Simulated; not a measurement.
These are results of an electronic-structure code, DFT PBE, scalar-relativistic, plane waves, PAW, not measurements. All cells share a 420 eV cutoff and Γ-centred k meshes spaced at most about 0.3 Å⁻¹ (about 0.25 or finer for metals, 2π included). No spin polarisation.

Temperature and zero-point effects are left out.

Two relaxed structures of SrTa₂O₅:

A. Space group P4/mmm (No. 123), tetragonal, a = 3.962 Å, c = 7.308 Å. Sr has 12 O at 2.80–2.82 Å and 8 Ta at 3.51 Å; Ta has 4 O at 1.98 Å, 1 O at 2.11 Å, 1 Ta at 3.09 Å and 4 Sr at 3.51 Å; O on a site of symmetry 4/mmm is surrounded by 2 Ta at 2.11 Å, 4 Sr at 2.80 Å and 8 O at 2.82 Å; O on a site of symmetry 2mm has 2 Ta at 1.98 Å, 6 O at 2.80–2.82 Å and 2 Sr at 2.82 Å.

B. Space group Cmcm (No. 63), orthorhombic, a = 3.846 Å, b = 10.904 Å, c = 11.183 Å. Sr has 6 O at 2.38–2.59 Å, 4 Ta at 3.37 Å and 2 Ta at 3.64 Å; Ta has 5 O at 1.93–2.10 Å, 1 O at 2.43 Å, 1 Ta at 3.20 Å, 2 Sr at 3.37 Å, 2 Ta at 3.60 Å and 1 Sr at 3.64 Å; O on a site of symmetry m has 1 Ta at 1.93 Å, 1 Ta at 2.10 Å and 1 Sr at 2.38 Å; around O on a second site of symmetry m lie 2 Ta at 2.02 Å, 1 Ta at 2.43 Å and 1 Sr at 2.59 Å; around O on a site of symmetry m2m lie 2 Ta at 2.05 Å and 2 Sr at 2.48 Å.

**Question.** Which form is favoured at zero pressure, and by what margin per atom?

**Answer.** A is lower, by 21 meV/atom. A has space group P4/mmm (No. 123), 14.3 Å³/atom and no gap on its mesh; B has space group Cmcm (No. 63), 14.7 Å³/atom and a gap of 0.16 eV. Counting O atoms around Sr and Ta (those within 1.25 times the shortest such distance or 1.15 times the sum of covalent radii, 1.27 where that leaves under three; a plus sign parts nearer from farther groups), A has Sr 12, Ta 5 and B has Sr 6, Ta 5+1. Both come from invented guesses. The lowest form computed isn't among them: it has space group Cmmm (No. 65), 12.6 Å³/atom and lies 169 meV/atom below the best shown.

The k mesh leaves some 4 meV/atom of noise in the energy of each metallic cell. Spin–orbit coupling, which can matter for Ta, is left out. Kohn–Sham gaps at this level usually fall short of measured ones. Cells relaxed within their symmetry can be saddle points. Some candidate types were left out of the draw beforehand, so a known form may be missing.
